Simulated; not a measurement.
## Energy ranking of B₂RuN₃ structures

Method: DFT PBE, scalar-relativistic, plane waves, PAW. All cells share a 420 eV cutoff and Γ-centred k meshes spaced at most about 0.3 Å⁻¹ (about 0.25 or finer for metals, 2π included). No spin polarisation.

Formation energies are uncorrected and refer to the elements' standard structures at the same level (N₂ as a molecule).

These are static total energies at zero pressure. Larger cells and other orderings weren't all tried, so the list isn't exhaustive. Weakly bound directions are ill-defined at this level, which has no dispersion term (P3m1 at 10.0 Å³/atom), and this can change margins and order among such cells. A magnetic state wasn't ruled out in cells without spin, among them P3m1 at 7.6 Å³/atom, P3m1 at 10.0 Å³/atom.

Invented guesses were relaxed alike, and ends that match in structure were merged. ΔE counts from the first row. Coordination counts N atoms around B and Ru (those within 1.25 times the shortest such distance or 1.15 times the sum of covalent radii, 1.27 where that leaves under three; a plus sign parts nearer from farther groups). The ends were matched against large subsets of the Crystallography Open Database and the Materials Project, so a missing match doesn't prove that a structure is unreported.

```
#                         reached from  type and space group  atoms  Å³/atom  coordination  ΔE (meV/atom)  gap on mesh (eV)  in databases
1  a cell proposed by chemical analogy        P3m1 (No. 156)      6      7.6     B 4, Ru 4              0              0.00      no match
2  a cell proposed by chemical analogy        P3m1 (No. 156)      6     10.0   B 3, Ru 3+1            171              0.00      no match
3  a cell proposed by chemical analogy       Cmc2_1 (No. 36)     12      7.7     B 4, Ru 4            337              0.00      no match
```

The lowest: Space group P3m1 (No. 156), trigonal, a = 2.646 Å, c = 7.473 Å. B on its first site is surrounded by 4 N at 1.54–1.60 Å; around B on its second site lie 4 N at 1.59–1.62 Å; around Ru lie 3 N at 1.96 Å, 1 N at 2.13 Å and 6 Ru at 2.65 Å; around N on its first site lie 1 B at 1.54 Å and 3 Ru at 1.96 Å; N on its second site has 4 B at 1.60–1.62 Å; 1 more site not described. Its energy over the elements is −0.60 eV/atom. A negative formation energy is needed for stability but isn't enough: competing phases decide. An observed structure of this formula, if there is one, may be missing.

```
CELL_PARAMETERS angstrom
2.64621 0.00000 0.00000
-1.32311 2.29169 0.00000
0.00000 0.00000 7.47303
ATOMIC_POSITIONS crystal
B 0.66667 0.33333 0.61207
B 0.33333 0.66667 0.32968
Ru 0.00000 0.00000 0.98396
N 0.66667 0.33333 0.81875
N 0.33333 0.66667 0.54670
N 0.00000 0.00000 0.26884
```

The second: Space group P3m1 (No. 156), trigonal, a = 2.596 Å, c = 10.238 Å. B on its first site has 3 N at 1.50 Å; B on its second site has 3 N at 1.50 Å; Ru has 3 N at 1.97 Å, 1 N at 2.27 Å and 6 Ru at 2.60 Å; N on its first site has 3 B at 1.50 Å; 2 more sites not described. Counting N atoms around B and Ru, the first has B 4, Ru 4 and the second has B 3, Ru 3+1. Cells relaxed within their symmetry can be saddle points. Some structure types and database cells were kept out of the candidates from the start, so a known form may be missing.
